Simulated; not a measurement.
Method: DFT PBE, scalar-relativistic, plane waves, PAW, and for the lanthanide a 4f-in-core norm-conserving potential. Settings: cutoff 690 eV, Γ-centred meshes spaced at most about 0.3 Å⁻¹, and about 0.25 Å⁻¹ or finer for metals (2π included), Gaussian smearing. No spin polarisation.

Temperature and zero-point effects are left out.

Compare these two cells of Ho2Sb2N, each relaxed at this level.

A.

Space group P-3m1 (No. 164). a = 3.455 Å, b = 3.455 Å, c = 11.654 Å, α = 90.00°, β = 90.00°, γ = 120.00°
```
atom  site  symmetry       x       y       z
  Ho    2d       3m.  0.3333  0.6667  0.3855
  Sb    2d       3m.  0.3333  0.6667  0.8336
   N    1b      -3m.  0.0000  0.0000  0.5000
```

B.

Space group Amm2 (No. 38). a = 3.248 Å, b = 9.930 Å, c = 9.629 Å, α = 90.00°, β = 90.00°, γ = 90.00°
```
atom  site  symmetry       x       y       z
  Ho    4e       m..  0.5000  0.1556  0.2457
  Sb    4d       m..  0.0000  0.6517  0.4529
   N    2a       mm2  0.0000  0.0000  0.2760
```

Question: Which would you expect to be lower, and how large is the difference?

Answer: A is lower, by 160 meV/atom. A has space group P-3m1 (No. 164), 24.1 Å³/atom and no gap on its mesh; B has space group Amm2 (No. 38), 31.1 Å³/atom and no gap. B holds Sb–Sb pairs (shortest 3.01 Å); in A the shortest Sb–Sb distance is 3.46 Å. In A, around Ho lie 3 N at 2.40 Å and 3 Sb at 3.24 Å; around Sb lie 3 Ho at 3.24 Å and 6 Sb at 3.46 Å; N has 6 Ho at 2.40 Å. In B, around Ho lie 2 N at 2.26 Å, 3 Ho at 3.09–3.25 Å and 4 Sb at 3.21–3.25 Å; Sb is surrounded by 1 Sb at 3.01 Å, 4 Ho at 3.21–3.25 Å, 2 Sb at 3.25 Å, 1 N at 3.46 Å and 1 N at 3.86 Å; N has 4 Ho at 2.26 Å, 2 N at 3.25 Å, 2 Sb at 3.46 Å and 2 Sb at 3.86 Å. Both come from invented guesses.

These runs have no spin–orbit coupling, which can matter for Sb. Cells relaxed within their symmetry can be saddle points.

The lanthanide is trivalent by construction, without f bands, f moments or other valences.
